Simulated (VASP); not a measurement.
# Mg: stacking-fault energies

Mg, P6_3/mmc (no. 194), 12 atoms in the cell. PBE, tilted supercell; PAW potentials Mg (PBE set).

Layers: 12; Slip plane: (0001); Slip vector: 1/3<10-10>.

## Input

INCAR.step1:
```
PREC     = Accurate       # precision mode
ENCUT    = 300            # plane-wave cutoff, eV
EDIFF    = 1E-7           # SCF threshold, eV
ISMEAR   = 1              # smearing method
SIGMA    = 0.15           # smearing width, eV
ALGO     = Normal         # electronic algorithm
LREAL    = False          # projectors in reciprocal space
LASPH    = True           # aspherical terms in the spheres
NELM     = 100            # most SCF steps
LWAVE    = False          # write WAVECAR
LCHARG   = False          # write CHGCAR
IBRION   = 2              # ionic algorithm
NSW      = 30             # ionic steps
ISIF     = 3              # what is computed and relaxed
EDIFFG   = -0.005         # ionic threshold
KPAR     = 4             
```

INCAR.step2:
```
PREC     = Accurate       # precision mode
ENCUT    = 320            # plane-wave cutoff, eV
EDIFF    = 1E-6           # SCF threshold, eV
ISMEAR   = 1              # smearing method
SIGMA    = 0.05           # smearing width, eV
ALGO     = Normal         # electronic algorithm
LREAL    = False          # projectors in reciprocal space
LASPH    = True           # aspherical terms in the spheres
NELM     = 100            # most SCF steps
LWAVE    = False          # write WAVECAR
LCHARG   = False          # write CHGCAR
KPAR     = 4            
NCORE    = 1             
```

INCAR.step3, as INCAR.step2 but for:
```
+ IBRION = 2
+ NSW = 20
+ EDIFFG = -0.02
```

KPOINTS.step1:
```
k-points
0
Gamma
  12 12 7
```

KPOINTS.step2:
```
Automatic mesh
0
Gamma
  15 15 2
  0 0 0
```

POSCAR.step1:
```
Mg
1.0
    3.2093000000      0.0000000000      0.0000000000
   -1.6046500000      2.7793353300      0.0000000000
    0.0000000000      0.0000000000      5.2103000000
Mg
2
Direct
    0.6666666700      0.3333333300      0.7500000000
    0.3333333300      0.6666666700      0.2500000000
```

POSCAR.step2:
```
Mg
1.0
    3.2084229711      0.0000000000      0.0000000000
   -1.6042114855      2.7785758007      0.0000000000
    0.0000000000      0.0000000000     30.7318002649
Mg
12
Direct
    0.3333333300      0.6666666700      0.0416666670
    0.6666666700      0.3333333300      0.1250000000
    0.3333333300      0.6666666700      0.2083333330
    0.6666666700      0.3333333300      0.2916666670
    0.3333333300      0.6666666700      0.3750000000
    0.6666666700      0.3333333300      0.4583333330
    0.3333333300      0.6666666700      0.5416666670
    0.6666666700      0.3333333300      0.6250000000
    0.3333333300      0.6666666700      0.7083333330
    0.6666666700      0.3333333300      0.7916666670
    0.3333333300      0.6666666700      0.8750000000
    0.6666666700      0.3333333300      0.9583333330
```

POSCAR.step3:
```
Mg
1.0
    3.2084229711      0.0000000000      0.0000000000
   -1.6042114855      2.7785758007      0.0000000000
    0.0000000000     -0.4630959668     30.7318002649
Mg
12
Selective dynamics
Direct
    0.3368055520      0.6736111140      0.0416666670  F F T
    0.6770833370      0.3541666630      0.1250000000  F F T
    0.3506944410      0.7013888920      0.2083333330  F F T
    0.6909722260      0.3819444410      0.2916666670  F F T
    0.3645833300      0.7291666700      0.3750000000  F F T
    0.7048611140      0.4097222190      0.4583333330  F F T
    0.3784722190      0.7569444480      0.5416666670  F F T
    0.7187500030      0.4374999970      0.6250000000  F F T
    0.3923611080      0.7847222260      0.7083333330  F F T
    0.7326388920      0.4652777740      0.7916666670  F F T
    0.4062499970      0.8125000030      0.8750000000  F F T
    0.7465277810      0.4930555520      0.9583333330  F F T
```

POSCAR.step4:
```
Mg
1.0
    3.2084229711      0.0000000000      0.0000000000
   -1.6042114855      2.7785758007      0.0000000000
    0.0000000000     -0.9261919336     30.7318002649
Mg
12
Selective dynamics
Direct
    0.3402777740      0.6805555590      0.0416666670  F F T
    0.6875000030      0.3749999970      0.1250000000  F F T
    0.3680555520      0.7361111140      0.2083333330  F F T
    0.7152777810      0.4305555520      0.2916666670  F F T
    0.3958333300      0.7916666700      0.3750000000  F F T
    0.7430555590      0.4861111080      0.4583333330  F F T
    0.4236111080      0.8472222260      0.5416666670  F F T
    0.7708333370      0.5416666630      0.6250000000  F F T
    0.4513888860      0.9027777810      0.7083333330  F F T
    0.7986111140      0.5972222190      0.7916666670  F F T
    0.4791666630      0.9583333370      0.8750000000  F F T
    0.8263888920      0.6527777740      0.9583333330  F F T
```

POSCAR.step5:
```
Mg
1.0
    3.2084229711      0.0000000000      0.0000000000
   -1.6042114855      2.7785758007      0.0000000000
    0.0000000000     -1.3892879003     30.7318002649
Mg
12
Selective dynamics
Direct
    0.3437499970      0.6875000030      0.0416666670  F F T
    0.6979166700      0.3958333300      0.1250000000  F F T
    0.3854166630      0.7708333370      0.2083333330  F F T
    0.7395833370      0.4791666630      0.2916666670  F F T
    0.4270833300      0.8541666700      0.3750000000  F F T
    0.7812500030      0.5624999970      0.4583333330  F F T
    0.4687499970      0.9375000030      0.5416666670  F F T
    0.8229166700      0.6458333300      0.6250000000  F F T
    0.5104166630      0.0208333370      0.7083333330  F F T
    0.8645833370      0.7291666630      0.7916666670  F F T
    0.5520833300      0.1041666700      0.8750000000  F F T
    0.9062500030      0.8124999970      0.9583333330  F F T
```

POSCAR.step6:
```
Mg
1.0
    3.2084229711      0.0000000000      0.0000000000
   -1.6042114855      2.7785758007      0.0000000000
    0.0000000000     -1.8523838671     30.7318002649
Mg
12
Selective dynamics
Direct
    0.3472222190      0.6944444480      0.0416666670  F F T
    0.7083333370      0.4166666630      0.1250000000  F F T
    0.4027777740      0.8055555590      0.2083333330  F F T
    0.7638888920      0.5277777740      0.2916666670  F F T
    0.4583333300      0.9166666700      0.3750000000  F F T
    0.8194444480      0.6388888860      0.4583333330  F F T
    0.5138888860      0.0277777810      0.5416666670  F F T
    0.8750000030      0.7499999970      0.6250000000  F F T
    0.5694444410      0.1388888920      0.7083333330  F F T
    0.9305555590      0.8611111080      0.7916666670  F F T
    0.6249999970      0.2500000030      0.8750000000  F F T
    0.9861111140      0.9722222190      0.9583333330  F F T
```

Commands (each step's output is kept before the next begins):
```
cat potpaw_PBE.64/Mg/POTCAR > POTCAR
cp INCAR.step1 INCAR
cp KPOINTS.step1 KPOINTS
cp POSCAR.step1 POSCAR
mpirun -np 4 vasp_std > vasp.out
rm WAVECAR CHG
cp INCAR.step2 INCAR
cp KPOINTS.step2 KPOINTS
cp POSCAR.step2 POSCAR
mpirun -np 4 vasp_std > vasp.out
rm WAVECAR CHG
cp INCAR.step3 INCAR
cp POSCAR.step3 POSCAR
mpirun -np 4 vasp_std > vasp.out
rm WAVECAR CHG
cp POSCAR.step4 POSCAR
mpirun -np 4 vasp_std > vasp.out
rm WAVECAR CHG
cp POSCAR.step5 POSCAR
mpirun -np 4 vasp_std > vasp.out
rm WAVECAR CHG
cp POSCAR.step6 POSCAR
mpirun -np 4 vasp_std > vasp.out
```

## Result

- Stable fault (mJ/m²): 6
- Highest of the places run (mJ/m²): 85
- Fault area a cell (Å²): 8.915

Energy along the slip:

| Share of the slip vector | mJ/m² |
|---|---|
| 0.00 | 0 |
| 0.25 | 48 |
| 0.50 | 85 |
| 0.75 | 51 |
| 1.00 | 6 |

Limits: the atoms relax along the third lattice vector alone, which leans a little with the slip; the slip tilts the cell and so moves its k mesh: in metals the stable fault's energy is sure to about 30 mJ/m² alone, so a small one isn't resolved.

VASP 6.6.1 took 645 s on 4 cores (Intel Xeon 6975P-C (Granite Rapids)), a shared host.
